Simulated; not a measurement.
A sheet of BiP under strain

A free-standing layer, 2 atoms in a cell of 3.838 × 3.838 Å at 120° (honeycomb type), 1.49 Å between its outer nuclei, built from a prototype, its stability not tested in these runs. The program: PBE+D3(BJ), PAW, 420 eV, 9×9×1 mesh. It is strained by x per cent equally along both axes, atoms relaxed; y is the tensile stress along x per length. The small cell can't ripple, as a free sheet would under compression.

| x (%) | y (N/m) |
| --- | --- |
| -4.0 | ? |
| -2.0 | -1.10 |
| 0.0 | 0.00 |
| 2.0 | 0.93 |
| 4.0 | 1.71 |
| 7.0 | 2.63 |

Q: Fit y = c1 x + c2 x² to the other rows, give the stiffness, and predict the missing row.

A: Least squares on the rows shown. y = 0.5059 x − 0.01873 x². The stiffness C11 + C12 is 100 c1 = 51 N/m, and the parabola would peak at x = 14 %, far outside the rows, so that is no strength. At x = -4.0 the fit asked for gives -2.32 N/m. The run gave -2.42 N/m, so the fit is 0.10 N/m too high, 2 % of the span of the series, against an rms of 0.01 N/m on the fitted rows. The row lies outside the fitted range. With a term in x³ added, a fit to the same known rows predicts -2.39 N/m, so most of the miss is curvature that the known rows already hold.

Spin–orbit coupling is left out, which can shift energies with elements as heavy as these.

Wall times with 2 atoms in the input, where recorded: PBE+D3(BJ) relaxation (5 runs), 14 to 23 s each; PBE+D3(BJ) cell relaxation, 60 s. They ran on one thread (processor not recorded). Each time covers all that its run computed. The program was a development build.
